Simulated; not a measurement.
All numbers below come from DFT PBE, scalar-relativistic, plane waves, PAW. Cutoff 420 eV, Γ-centred meshes of about 0.25 Å⁻¹ or finer for metals and 0.3 Å⁻¹ for insulators (2π included), Gaussian smearing. No spin polarisation.

These are static total energies at zero pressure.

Two forms of Be3Se4 were relaxed alike.

A.

```cif
data_structure
_symmetry_space_group_name_H-M 'P6_3/m'
_symmetry_Int_Tables_number 176
_cell_length_a 9.7333
_cell_length_b 9.7333
_cell_length_c 3.6305
_cell_angle_alpha 90.000
_cell_angle_beta 90.000
_cell_angle_gamma 120.000
_cell_volume 297.87
loop_
_atom_site_label
_atom_site_type_symbol
_atom_site_symmetry_multiplicity
_atom_site_Wyckoff_symbol
_atom_site_fract_x
_atom_site_fract_y
_atom_site_fract_z
_atom_site_occupancy
Be1 Be 6 h 0.40245 0.18001 0.75000 1
Se1 Se 2 c 0.66667 0.33333 0.75000 1
Se2 Se 6 h 0.30771 0.34480 0.75000 1
```

B.

```cif
data_structure
_symmetry_space_group_name_H-M 'I-42m'
_symmetry_Int_Tables_number 121
_cell_length_a 4.9186
_cell_length_b 4.9186
_cell_length_c 11.1600
_cell_angle_alpha 90.000
_cell_angle_beta 90.000
_cell_angle_gamma 90.000
_cell_volume 269.99
loop_
_atom_site_label
_atom_site_type_symbol
_atom_site_symmetry_multiplicity
_atom_site_Wyckoff_symbol
_atom_site_fract_x
_atom_site_fract_y
_atom_site_fract_z
_atom_site_occupancy
Be1 Be 4 d 0.50000 0.00000 0.25000 1
Be2 Be 2 b 0.50000 0.50000 0.00000 1
Se1 Se 8 i 0.74679 0.25321 0.12894 1
```

Problem. Which form is favoured at zero pressure, and by what margin per atom?

Solution. B is lower, by 53 meV/atom. A has space group P6_3/m (No. 176), 21.3 Å³/atom and no gap on its mesh; B has space group I-42m (No. 121), 19.3 Å³/atom and no gap. The denser one is the lower, and pressure would at first widen the difference. In A, Be is surrounded by 4 Se at 2.18–2.24 Å; around Se on a site of symmetry -6 lie 3 Be at 2.24 Å; around Se on a site of symmetry m lie 3 Be at 2.18–2.21 Å. In B, Be on a site of symmetry -4 is surrounded by 4 Se at 2.20 Å; around Be on a site of symmetry -42m lie 4 Se at 2.24 Å; Se has 3 Be at 2.20–2.24 Å. Both come from trial cells of a structure search, whose lowest cell (Pmn2_1, 21.8 Å³/atom) lies 61 meV/atom below the lower of the two.

With atoms moved at random, B came back. A had no clear such test and can be a saddle point. Some types were kept out of the candidates beforehand, so the set may lack a known form.

B lies 53 meV/atom below A, although the Be–Se distances are nearly the same in both, so the preference probably comes from the surroundings of Se rather than from bond length. In A, the Se on the -6 site is held flat in the plane of its three Be neighbours. In B, a zincblende-like framework with ordered Be vacancies, every Se is pyramidal, which suits a heavy chalcogen whose lone pair keeps much s character.

The missing gap in both forms follows from the electron count: Be supplies too few electrons to fill the Se 4p shell, and neither structure has Se–Se bonds that could take up the holes. This suggests why both are poor candidates for the ground state. The Pmn2_1 cell is lower still despite its larger volume per atom, so dense packing is not what decides the energy across the three, and B is favoured only relative to A. Whether any Be3Se4 would survive against separation into BeSe and elemental Se remains open.

Time and hardware: 3 of the runs behind this (PBE cell relaxation; inputs of 7 to 14 atoms) needed 96 s to 2.6 min of wall time each, on one thread of Intel Xeon 6975P-C (Granite Rapids). Launch command: `dft run input.yaml --threads 1 --pin off --max-ram 2560MiB --backend cpu --events-out ev --progress --plain --runs-dir out`. The hosts were shared, so the times are rough. The program was a development build.
